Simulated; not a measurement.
Level of theory: DFT PBE, scalar-relativistic, plane waves, PAW. Cutoff 420 eV, Γ-centred meshes of about 0.25 Å⁻¹ or finer for metals and 0.3 Å⁻¹ for insulators (2π included), Gaussian smearing. These runs have no spin polarisation.

These are static total energies at zero pressure.

Compare these two cells of Sc7W, each relaxed at this level.

A.

Space group Fm-3m (No. 225). a = 8.938 Å, b = 8.938 Å, c = 8.938 Å, α = 90.00°, β = 90.00°, γ = 90.00°
```
atom  site  symmetry       x       y       z
  Sc    4b      m-3m  0.5000  0.0000  0.0000
  Sc   24d      m.mm  0.0000  0.7500  0.7500
   W    4a      m-3m  0.0000  0.0000  0.0000
```

B.

Space group P-6m2 (No. 187). a = 6.448 Å, b = 6.448 Å, c = 4.990 Å, α = 90.00°, β = 90.00°, γ = 120.00°
| atom | site | symmetry | x | y | z |
| --- | --- | --- | --- | --- | --- |
| Sc | 3k | mm2 | 0.0034 | 0.5017 | 0.5000 |
| Sc | 3j | mm2 | 0.1593 | 0.3186 | 0.0000 |
| Sc | 1e | -6m2 | 0.6667 | 0.3333 | 0.0000 |
| W | 1b | -6m2 | 0.0000 | 0.0000 | 0.5000 |

Question: Which would you expect to be lower, and how large is the difference?

Answer: B is lower, by 58 meV/atom. A has space group Fm-3m (No. 225), 22.3 Å³/atom and no gap on its mesh; B has space group P-6m2 (No. 187), 22.5 Å³/atom and no gap. Counting all near atoms (those within 1.25 times the shortest distance at each site), A and B both have Sc 12, W 12. Even the lower one lies +0.13 eV/atom against the reference forms of the elements (uncorrected), so neither is stable at this level. Both come from trial cells of a structure search, whose lowest cell (P-3m1, 23.4 Å³/atom) lies 19 meV/atom below the lower of the two.

Spin–orbit coupling, which can matter for W, is left out. Trial moments fell under 0.15 μB along the way in Fm-3m and P-6m2; another start might hold them. With atoms moved at random, B came back. A had no clear such test and can be a saddle point. Some candidate types were left out of the draw beforehand, so a known form may be missing.

Wall-clock times, where recorded: PBE single point (2 runs, 8 atoms), 15 to 21 s each; PBE cell relaxation (3 runs, 8 to 16 atoms), 23 s to 13 min each. They ran on one thread of Intel Xeon 6975P-C (Granite Rapids). Launch command: `dft run input.yaml --threads 1 --pin off --max-ram 2560MiB --backend cpu --events-out ev --progress --plain --runs-dir out`. Each time covers all that its run computed. The hosts were shared with other jobs. The program was a development build.
